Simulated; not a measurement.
This log comes from an electronic-structure code, run on a 12-atom cell of HfSiO4 built on polar orthorhombic HfO2 (relaxed group P2_1). The cell was relaxed beforehand with r2SCAN.

The cell given to it:
```
CELL_PARAMETERS angstrom
4.59963 0.00000 0.09918
0.00000 5.09182 0.00000
0.10273 0.00000 5.29368
ATOMIC_POSITIONS crystal
Hf 0.22392 0.22198 0.08939
Si 0.30334 0.74484 0.41437
Si 0.69666 0.24484 0.58563
Hf 0.77608 0.72198 0.91061
O 0.95308 0.32234 0.37311
O 0.06392 0.84898 0.16061
O 0.49943 0.53224 0.62397
O 0.54015 0.05561 0.82869
O 0.50057 0.03224 0.37603
O 0.45985 0.55561 0.17131
O 0.93608 0.34898 0.83939
O 0.04692 0.82234 0.62689
```

Abridged output:
```
scf.n_extra_bands = 7 over 54 filled bands (N_el = 108.0): the run solves 61 bands
Functional definition: r2SCAN
Crystal: 12 atoms, lattice volume = 123.929 Å³
Basis set: ecut = 500 eV, 3161 PW (Γ)
Bands: 61, of which v1, the nominal top of the filled ones, is band 54 counted from 1 (53 counted from 0)
Symmetry: 2 space group operations
Space group: P21 (ITA 4)
k-points: 80 of 216 (time reversal used)
preconditioner: auto → Resta (q_TF=auto, 2.666 Å⁻¹)  ε∞=5.0  [insulator: Δε(μ)=4.325 eV  ℏωp=34.0 eV]
NSCF: frozen V_eff on 10 k-points
Free energy (F): -37309.900005 eV
Fermi energy:    11.074364 eV
--- Per-component energies (eV) ---
  E_band       = -184.385235
  E_kinetic    = 2362.463080
  E_local      = -15368.281879
  E_nonlocal   = -2071.298900
  E_hartree    = 6904.159483
  E_xc         = -1263.283535
  E_vxc        = -1541.335609
  E_paw        = -16227.295668
  E_vpaw       = 2537.873407
  E_vtau       = 87.854609
  E_ewald      = -11646.605599
  E_core_change = 0.234650
--- Forces (eV/Å), atoms counted from 1 ---
  atom   1  Hf      0.00037    -0.00064    -0.00027
  atom   2  Si      0.00149      0.00031    -0.00074
  atom   3  Si    -0.00149      0.00031      0.00074
  atom   4  Hf    -0.00037    -0.00064      0.00027
  atom   5  O       0.00078    -0.00008    -0.00080
  atom   6  O     -0.00026      0.00035      0.00020
  atom   7  O       0.00027      0.00014    -0.00046
  atom   8  O     -0.00062    -0.00013    -0.00037
  atom   9  O     -0.00027      0.00014      0.00046
  atom  10  O       0.00062    -0.00013      0.00037
  atom  11  O       0.00026      0.00035    -0.00020
  atom  12  O     -0.00078    -0.00008      0.00080
--- Stress (GPa, compression-positive) ---
        0.007778       0.000000      -0.003191
        0.000000       0.014621       0.000000
       -0.003187       0.000000       0.010445
  P = ⅓ Tr σ = 0.0109 GPa (0.109 kbar)
--- Band table (eV; the first three rows and the last of 80) ---
  k-point 0: bands = […, 9.9275, 10.1639, 10.4158, 10.5827, 10.7676, 10.8978, 15.4683, 16.3202, 16.5273, 16.8605, …]
  k-point 1: bands = […, 9.6607, 9.9159, 10.3068, 10.5392, 10.6389, 10.8531, 15.5256, 16.4081, 16.5849, 17.0821, …]
  k-point 2: bands = […, 9.3258, 9.5299, 10.0992, 10.3948, 10.5165, 10.7577, 15.6239, 16.5295, 16.6940, 17.3004, …]
  k-point 79: bands = […, 9.5665, 9.5665, 9.7075, 9.7075, 10.5389, 10.5389, 16.4109, 16.4109, 16.7812, 16.7812, …]
```

bands.tsv, columns around the gap (it counts bands from 0):
```tsv
# k_distance	band_49	band_50	band_51	band_52	band_53	band_54	band_55	band_56	band_57
# fermi_ev = 11.074364
# [0, 0, 0] at k_distance = 0.000000
# [0, -0.5, 0] at k_distance = 0.616989
# [0, -0.5, 0.5] at k_distance = 1.210837
# [0, 0, 0.5] at k_distance = 1.827825
# [0.5, 0, 0.5] at k_distance = 2.511249
# [0.5, -0.5, 0.5] at k_distance = 3.128238
# [0.5, -0.5, 0] at k_distance = 3.722086
# [0.5, 0, 0] at k_distance = 4.339074
# [0, 0.296875, 0] at k_distance = 5.114491
# [0, -0.25, 0] at k_distance = 5.789323
# levels_relative_to = fermi_ev
0.000	-0.910	-0.659	-0.492	-0.307	-0.177	4.394	5.246	5.453	5.786
0.617	-1.411	-0.774	-0.774	-0.342	-0.342	4.412	4.412	5.848	5.848
1.211	-1.588	-1.079	-1.079	-0.501	-0.501	5.017	5.017	6.177	6.177
1.828	-1.788	-1.052	-0.806	-0.589	-0.354	4.594	5.521	5.666	6.314
2.511	-1.757	-1.107	-0.890	-0.876	-0.634	4.803	5.490	5.851	6.210
3.128	-1.508	-1.367	-1.367	-0.535	-0.535	5.337	5.337	5.707	5.707
3.722	-1.015	-0.795	-0.795	-0.349	-0.349	5.264	5.264	5.684	5.684
4.339	-1.148	-0.786	-0.786	-0.324	0.000	4.693	5.578	5.716	5.963
5.114	-1.163	-0.996	-0.550	-0.364	-0.257	4.173	4.971	5.773	5.879
5.789	-1.103	-0.967	-0.522	-0.355	-0.238	4.182	5.106	5.729	5.885
```
In order the rows are Γ, Z, D, B, A, E, C₂, Y₂, Γ–Z (0.59), Γ–Z (0.50).

Q: What input produced it? Give the YAML.

A:
```yaml
crystal:
  # lattice and atoms as above
kpoints:
  mp_grid: { grid: [6, 6, 6] }
  band_path:
    path:
      - [0.0, 0.0, 0.0]
      - [0.0, -0.5, 0.0]
      - [0.0, -0.5, 0.5]
      - [0.0, 0.0, 0.5]
      - [0.5, 0.0, 0.5]
      - [0.5, -0.5, 0.5]
      - [0.5, -0.5, 0.0]
      - [0.5, 0.0, 0.0]
      - [0.0, 0.296875, 0.0]
      - [0.0, -0.25, 0.0]
    npoints: 1
hamiltonian:
  xc: r2scan
scf:
  occupations: { method: fixed }
  n_extra_bands: 7
output:
  forces: true
  stress: true
  eigenvalues: true
```
A single point prints forces and stress when the output block asks for them. The term E_vtau belongs to a meta-GGA, which reads the kinetic-energy density. Keys that only write grids to files are left aside. Not every key shows in the log; this is the file that was used, less any keys that only write grids.

It took 6.9 s on 1 × NVIDIA H100 80GB HBM3 with 2 threads of AMD EPYC 7R13 Processor (Zen 3), on a shared host; peak host memory 1.6 GiB.

Simulation only: spin-unpolarised, and no claim that this is the phase found in nature.

The runs are scalar-relativistic, without spin-orbit coupling.
